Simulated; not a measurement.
Structure search for YbTi₃

Computed with DFT PBE, scalar-relativistic, plane waves, PAW. All cells share a 420 eV cutoff and Γ-centred k meshes spaced at most about 0.3 Å⁻¹ (about 0.25 or finer for metals, 2π included). Spin is collinear in cells that carry moments; the others ran without spin or lost their moments.

Formation energies are uncorrected and refer to the elements' standard structures at the same level.

Temperature and zero-point effects are left out. The comparison covers the computed candidates alone. The 4f shell of Yb is treated without a Hubbard U. The magnetic state reached may not be the lowest.

Invented guesses were relaxed alike, and ends that match in structure, energy and magnetic state were merged. ΔE counts from the first row. Coordination counts all near atoms (those within 1.25 times the shortest distance at each site; a plus sign parts nearer from farther groups). The ends were matched against large subsets of the Crystallography Open Database and the Materials Project, so a missing match doesn't prove that a structure is unreported.

| # | reached from | type and space group | atoms | Å³/atom | coordination | ΔE (meV/atom) | gap on mesh (eV) | moments | in databases |
| --- | --- | --- | --- | --- | --- | --- | --- | --- | --- |
| 1 | Sc3Cd type (P6_3/mmc) | Ni3Sn (D0_19), P6_3/mmc (No. 194) | 8 | 20.2 | Yb 12, Ti 12 | 0 | 0.00 | none | no match |
| 2 | YPd3 type (Pm-3m) | Cu3Au (L1_2), Pm-3m (No. 221) | 4 | 19.8 | Yb 12, Ti 12 | 81 | 0.00 | none | no match |
| 3 | SmMg3 type (Fm-3m) | BiF3 (D0_3), Fm-3m (No. 225) | 4 | 20.2 | Yb 8+6, Ti 8+6 | 129 | 0.00 | parallel, 0.9 μB | no match |
| 4 | random cell | P4/mmm (No. 123) | 4 | 20.9 | Yb 6, Ti 6 | 776 | 0.00 | none | no match |
| 5 | SnF3 type (Fm-3m), changed on relaxing | ReO3, Pm-3m (No. 221) | 4 | 28.8 | Yb 6, Ti 2 | 1933 | 0.00 | none | no match |

The lowest: Space group P6_3/mmc (No. 194), hexagonal, a = 6.233 Å, c = 4.813 Å. Yb is surrounded by 12 Ti at 3.09–3.12 Å; Ti has 6 Ti at 2.87–2.92 Å, 4 Yb at 3.09–3.12 Å and 2 Ti at 3.36 Å. Its energy over the elements is +0.24 eV/atom. A positive value: parting into the elements would lower its energy. An observed structure of this formula, if there is one, may be missing.

Space group P6_3/mmc (No. 194). a = 6.233 Å, b = 6.233 Å, c = 4.813 Å, α = 90.00°, β = 90.00°, γ = 120.00°
```
atom  site  symmetry       x       y       z
  Yb    2d      -6m2  0.3333  0.6667  0.7500
  Ti    6h       mm2  0.1535  0.3070  0.2500
```

The second: Space group Pm-3m (No. 221), cubic, a = 4.293 Å. Around Yb lie 12 Ti at 3.04 Å; around Ti lie 4 Yb at 3.04 Å and 8 Ti at 3.04 Å. Counting all near atoms, the first and the second both have Yb 12, Ti 12. Cells relaxed within their symmetry can be saddle points. Some candidate types were left out of the draw beforehand, so a known form may be missing.
